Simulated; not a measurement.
PtS:

```
Pt S
1.0
     0.00000    2.66755    2.66755
     2.66755    0.00000    2.66755
     2.66755    2.66755    0.00000
Pt S
1 1
Cartesian
  2.6676 2.6676 2.6676
  0.0000 0.0000 0.0000
```

The cell comes from a database or a generator and needn't be the stable form of this composition.

```yaml
Program: an electronic-structure code
Task: relaxation of cell and atoms
Functional: PBE
Potentials_or_basis: built-in PAW
Cutoff: "420 eV (not typed: the program's choice for these potentials)"
k_mesh: 9 × 9 × 9
Occupations: fermi-dirac, width 0.05 eV
Spin: no spin polarisation
```

At the start: volume 18.98 Å³/atom.

**Question.** How do energy, volume and symmetry change on relaxing?

**Answer.** It ends after 5 steps and the volume is 16.12 Å³/atom (-15.1 %); space group Fm-3m (No. 225, to 0.05 Å).

The path:
| step | energy change (eV) | largest force (eV/Å) | volume (Å³) |
| --- | --- | --- | --- |
| 1 | 0.0000 | 0.0000 | 37.96 |
| 2 | -0.3388 | 0.0000 | 32.68 |
| 3 | -0.3412 | 0.0000 | 32.07 |
| 4 | -0.3416 | 0.0000 | 32.24 |
| 5 | -0.3402 | 0.0000 | 32.24 |

Final structure:
```
Pt S
1.0
     0.00000    2.52617    2.52617
     2.52617    0.00000    2.52617
     2.52617    2.52617    0.00000
Pt S
1 1
Direct
  0.50000 0.50000 0.50000
  0.00000 0.00000 0.00000
```

Caveat: the volume moved by over 15 %; the plane-wave basis is chosen anew once the cell has moved, so the energies of steps on either side of that aren't comparable.

Time and hardware: the PBE cell relaxation behind this (2 atoms in its input) took 4.1 s of wall time on 2 threads of Arm Neoverse V1, with a peak memory of 0.31 GiB. Launch command: `dft run input.yaml --threads 2 --pin off --max-ram 5632MiB --backend cpu --events-out ev --progress --plain --runs-dir out`. The host was shared, and the program was a development build.
